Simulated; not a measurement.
## Is this Zn2CdS3 stable against decomposition?

Computed with an electronic-structure code, DFT PBE, scalar-relativistic, plane waves, PAW. Settings: cutoff 420 eV, Γ-centred meshes spaced at most about 0.3 Å⁻¹ (2π included), Gaussian smearing. No spin polarisation.

Formation energies are uncorrected and refer to the elements' standard structures at the same level.

Temperature and zero-point effects are left out. The reference form of S is held partly by dispersion forces, which this level lacks.

The competitors are the elements and 10 reference phases of this chemical system (from databases or known types, among them Cd2S, CdS, CdS2, Zn3Cd, Zn3CdS4, ZnCd3S4, ZnCdS2, ZnS), relaxed at the same level; other known phases may be missing.

The candidate was reached from: Zn and Cd ordered on zinc blende sites.

```yaml
crystal:
  lattice:
    - [3.95076, 0.00000, 0.00000]
    - [-1.97538, 3.42146, 0.00000]
    - [0.00000, 0.00000, 9.77491]
  atoms:
    - { symbol: Zn, position: [0.33333, 0.66667, 0.99155] }
    - { symbol: Zn, position: [0.66667, 0.33333, 0.67541] }
    - { symbol: Cd, position: [0.00000, 0.00000, 0.32886] }
    - { symbol: S, position: [0.33333, 0.66667, 0.75075] }
    - { symbol: S, position: [0.66667, 0.33333, 0.43548] }
    - { symbol: S, position: [0.00000, 0.00000, 0.06795] }
```

The lowest competing mixture at this composition:

| phase | space group | source | share of atoms | ΔE_f (eV/atom) |
| --- | --- | --- | --- | --- |
| CdS | P6_3mc (No. 186) | COD | 0.3333 | -0.660 |
| ZnS | F-43m (No. 216) | COD | 0.6667 | -0.822 |

**Question.** What are the hull's energy here, the candidate's formation energy and its margin?

**Answer.** The hull lies at -0.768 eV/atom, the weighted sum of the last column. The candidate has -0.741 eV/atom, which is 27 meV/atom above it. The candidate matches no cell in the subsets of the Crystallography Open Database and the Materials Project at hand. Such a margin is small enough for a metastable phase. Checks: no imaginary mode on a 2×2×1 q mesh.
